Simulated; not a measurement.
A run on AlBSb2 as one 8-atom ordering (I-42d) on the zincblende lattice left the output below. Cell and atoms come from a relaxation with r2SCAN.

Structure:
```
CELL_PARAMETERS angstrom
-2.89136 2.89136 5.57876
2.89136 -2.89136 5.57876
2.89136 2.89136 -5.57876
ATOMIC_POSITIONS crystal
B 0.00000 0.00000 0.00000
Sb 0.37500 0.32442 0.44942
B 0.75000 0.25000 0.50000
Sb 0.07442 0.62500 0.94942
Al 0.50000 0.50000 0.00000
Sb 0.87500 0.92558 0.55058
Al 0.25000 0.75000 0.50000
Sb 0.67558 0.12500 0.05058
```

The log, with set-up remarks and timings taken out:
```
scf.n_extra_bands = 6 over 36 filled bands (N_el = 72.0): the run solves 42 bands
Crystal: 8 atoms, lattice volume = 186.553 Å³
Basis set: ecut = 420 eV, 3651 PW (Γ)
Bands: 42, of which v1, the nominal top of the filled ones, is band 36 counted from 1 (35 counted from 0)
Symmetry: 8 space group operations
Space group: I-42d (ITA 122)
k-points: 13 of 64 (time reversal used)
[warm-up without exact exchange]
SCF 1 stopped early in 4 iterations: F = -27323.176462 eV  dr2 = 3.09e-5
[exact exchange on]
preconditioner: auto → none  [insulator: Δε(μ)=1.764 eV  ℏωp=15.4 eV]
SCF 2 stopped early in 7 iterations: F = -27338.891650 eV  dr2 = 2.92e-6
hybrid outer 1: dexx = +3.434e-2 eV, tail = 1.25e-4 eV
SCF 3 converged in 5 iterations: F = -27338.891478 eV  dr2 = 7.82e-10
hybrid outer 2: dexx = +1.852e-6 eV, tail = 2.57e-8 eV, Δε = 9.15e-4 eV, ΔF = 3.07e-3 eV/Å
Free energy (F): -27338.891478 eV
Fermi energy:    7.473210 eV
--- Forces (eV/Å), atoms counted from 1 ---
  atom   1  B       0.00000      0.00000      0.00000
  atom   2  Sb    -0.07948      0.00000      0.00000
  atom   3  B       0.00000      0.00000      0.00000
  atom   4  Sb      0.00000    -0.07948      0.00000
  atom   5  Al      0.00000      0.00000      0.00000
  atom   6  Sb      0.07948      0.00000      0.00000
  atom   7  Al      0.00000      0.00000      0.00000
  atom   8  Sb      0.00000      0.07948      0.00000
--- Stress (GPa, compression-positive) ---
       -0.928488       0.000000       0.000000
        0.000000      -0.928488       0.000000
        0.000000       0.000000      -0.988815
  P = ⅓ Tr σ = -0.9486 GPa (-9.486 kbar)
--- Band table (eV; the first three rows and the last of 13) ---
  k-point 0: bands = […, 3.2277, 4.5589, 4.5589, 7.4557, 7.4732, 7.4732, 9.3475, 9.4006, 10.6105, 11.3676, …]
  k-point 1: bands = […, 4.1782, 4.6060, 5.1743, 5.5048, 5.9053, 7.0773, 9.8854, 11.0721, 11.4620, 11.5850, …]
  k-point 2: bands = […, 5.5986, 5.5986, 6.0735, 6.0735, 6.3589, 6.3589, 9.8118, 9.8118, 11.1882, 11.1882, …]
  k-point 12: bands = […, 4.5610, 4.5610, 5.1636, 5.1636, 5.7793, 5.7793, 9.6570, 9.6570, 9.8936, 9.8936, …]
```

Levels at the listed points, from bands.tsv (eV from the Fermi energy, bands near the gap, counted from 0):
```tsv
# k_distance	band_31	band_32	band_33	band_34	band_35	band_36	band_37	band_38	band_39
# fermi_ev = 7.473210
# [0, 0, 0] at k_distance = 0.000000
# [0, 0, 0.5] at k_distance = 0.768303
# [0.25, 0.25, 0.25] at k_distance = 1.049870
# [0, 0.5, 0] at k_distance = 1.593143
# [0.5, 0.5, -0.5] at k_distance = 2.205046
# [0.3171534729, 0.6828465271, -0.3171534729] at k_distance = 2.602388
# [-0.3171534729, 0.3171534729, 0.3171534729] at k_distance = 3.236662
# [-0.1343069459, 0.1343069459, 0.5] at k_distance = 3.634003
# [0.5, 0.5, -0.1343069459] at k_distance = 4.268277
# [0.143229, 0.143229, -0.143229] at k_distance = 4.959089
# [0.05, 0.05, -0.05] at k_distance = 5.064090
# levels_relative_to = fermi_ev
0.000	-2.914	-2.914	-0.017	0.000	0.000	1.874	1.927	3.137	3.894
0.768	-1.875	-1.400	-1.400	-1.114	-1.114	2.339	2.339	3.715	3.715
1.050	-2.609	-1.466	-1.466	-1.395	-1.395	3.038	3.038	3.349	3.349
1.593	-3.217	-2.440	-2.308	-1.542	-1.240	3.425	3.862	4.102	4.333
2.205	-2.912	-2.310	-2.310	-1.694	-1.694	2.184	2.184	2.420	2.420
2.602	-3.298	-2.500	-2.437	-1.354	-0.993	2.230	3.323	4.143	4.267
3.237	-3.298	-2.500	-2.437	-1.354	-0.993	2.230	3.323	4.143	4.267
3.634	-2.492	-1.522	-1.522	-1.354	-1.354	2.712	2.712	4.521	4.521
4.268	-2.492	-1.522	-1.522	-1.354	-1.354	2.712	2.712	4.521	4.521
4.959	-2.817	-2.817	-0.686	-0.352	-0.352	1.767	2.299	3.592	3.775
5.064	-2.902	-2.902	-0.114	-0.048	-0.048	1.821	2.013	3.227	3.945
```
In order the rows are Γ, X, P, N, M, S, S₀, R, G, Γ–M (0.29), Γ–M (0.10).

Question: Which of these blocks stood in the input: relax, gw, phonons, dielectric, magnetization (spin_orbit)?

Answer: None of them. A single point prints forces and stress when the output block asks for them.

Question: Which k mesh was typed?

Answer: 4×4×4, Γ-centred.

Question: How were the bands filled?

Answer: Fixed occupations.

Question: Which functional?

Answer: PBE0. The exchange loop shows exact exchange. The lines shown narrow the functional down without fixing it; this is the one that was run.

Run as `dft run input.yaml --threads 4 --pin off --max-ram 6451MiB --backend cpu --events-out ev --progress --plain --runs-dir out`. Wall time 3.9 min on 4 threads of Arm Neoverse V1, with other jobs on the host, load about 0.3 per core; peak host memory 3.5 GiB.

Simulation only: spin-unpolarised, and no claim that this is the phase found in nature.

Spin-orbit coupling is left out, which matters wherever the heavy atoms make up the band edges.

The program warns that its thresholds are loose for a hybrid's stress.
